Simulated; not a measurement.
A relaxed cell of BeCd2Te3 is given with its symmetry left out. The cell was found from a structure generator's guess, not taken from experiment.

Level of theory: DFT PBE, scalar-relativistic, plane waves, PAW. Cutoff 420 eV, Γ-centred mesh, Gaussian smearing, no spin polarisation.

```xyz
6
Lattice="5.0552 0.0000 0.0000 0.0000 5.0552 0.0000 0.0000 0.0000 10.1948" Properties=species:S:1:pos:R:3 pbc="T T T"
Be    0.0000    0.0000    0.0000
Cd    0.0000    0.0000    7.7748
Cd    0.0000    0.0000    2.4201
Te    0.0000    2.5276    0.0000
Te    2.5276    0.0000    0.0000
Te    0.0000    0.0000    5.0974
```

Formation energies are uncorrected and refer to the elements' standard structures at the same level.

Q: Find its symmetry and describe it.

A: P4/mmm (No. 123). Conventional cell: a = 5.055 Å, c = 10.195 Å. Be has 2 Cd at 2.42 Å and 4 Te at 2.53 Å; Cd is surrounded by 1 Be at 2.42 Å, 1 Te at 2.68 Å and 4 Te at 3.50 Å; Te on a site of symmetry mmm is surrounded by 2 Be at 2.53 Å; around Te on a site of symmetry 4/mmm lie 2 Cd at 2.68 Å.

Q: How far does it lie from the elements in energy?

A: +0.38 eV/atom. The separate elements lie lower, so it is unstable against them.

Q: Is it a metal?

A: Yes, bands cross the Fermi level on the 8×8×4 mesh.

The last run used an 8×8×4 mesh (in the run's order of axes) for its 6-atom cell and Gaussian smearing of 0.10 eV. Spin–orbit coupling, which can matter for Te, is left out. The reference form of Te is held partly by dispersion forces, which this level lacks. Symmetry constrained the relaxation, so the result can be a saddle point. Another cell of BeCd2Te3 relaxed alike, in P-3m1, lies 0.48 eV/atom lower, so this cell isn't the stable form at this level.

Wall time of the runs with 6 atoms in the input, where recorded: PBE single point, 14 s; PBE cell relaxation (3 runs), 3.1 to 8.4 min each. They ran on one thread of Intel Xeon at 2.5 GHz (Skylake/Cascade Lake). Launch command: `dft run input.yaml --threads 1 --pin off --max-ram 2560MiB --backend cpu --events-out ev --progress --plain --runs-dir out`. Each time covers all that its run computed. The hosts were shared, and the program was a development build.
